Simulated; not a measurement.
**Formation energy of PaCrSi in the BaPtSb-type structure**

Method: PBEsol, scalar-relativistic; collinear spin; PAW, 420 eV, 8×8×10 k-mesh, Gaussian smearing of 0.05 eV; PAW files: the program's generated set soft_2.

The structure was built from a prototype; whether the compound forms in it isn't claimed.

The structure is hexagonal, space group P-6m2 (No. 187). Conventional cell: a = 4.186 Å, b = 4.186 Å, c = 3.447 Å, α = 90.00°, β = 90.00°, γ = 120.00°. Pa (site symmetry -6m2) is surrounded by 6 Cr at 2.97 Å and 6 Si at 2.97 Å. Cr (site symmetry -6m2) is surrounded by 3 Si at 2.42 Å. Si (site symmetry -6m2) has 3 Cr at 2.42 Å as nearest neighbours. (Shells end 15 % past the nearest neighbour.)

The elements were computed in their standard states with the same datasets, cutoff and functional (metals past bismuth relaxed, though not below 94.5 % of their measured volumes, the rest of the way estimated from pressure and bulk modulus). The compound's run is ferromagnetic, with site spin moments Pa 0.15; Cr 0.68 μB. Total energies depend on the potentials used, so only differences within one code and one set of settings carry meaning.

Energy of the relaxed cell (3 atoms, smearing extrapolated to zero): -17438.081 eV. Elements, in eV/atom: Pa -13466.883, Cr -3349.195, Si -621.493.

**Question.** What is the formation energy?

**Answer.** [-17438.081 − (1 × -13466.883 + 1 × -3349.195 + 1 × -621.493)] / 3 = -0.17 eV/atom, or -16 kJ per mole of atoms.

The value is for 0 K, without zero-point energy. A negative value shows stability against the elements alone, not against other compounds or structures.

Spin–orbit coupling, which matters for such heavy elements, is left out. Site moments are of spin, integrated over atomic spheres. Only parallel moments were tried, so the real magnetic order may be another.

Timing: the run behind this (3 atoms in its input, 2 SCF iterations) took 22 s (wall time) on 4 threads (processor not recorded). The program was a development build.
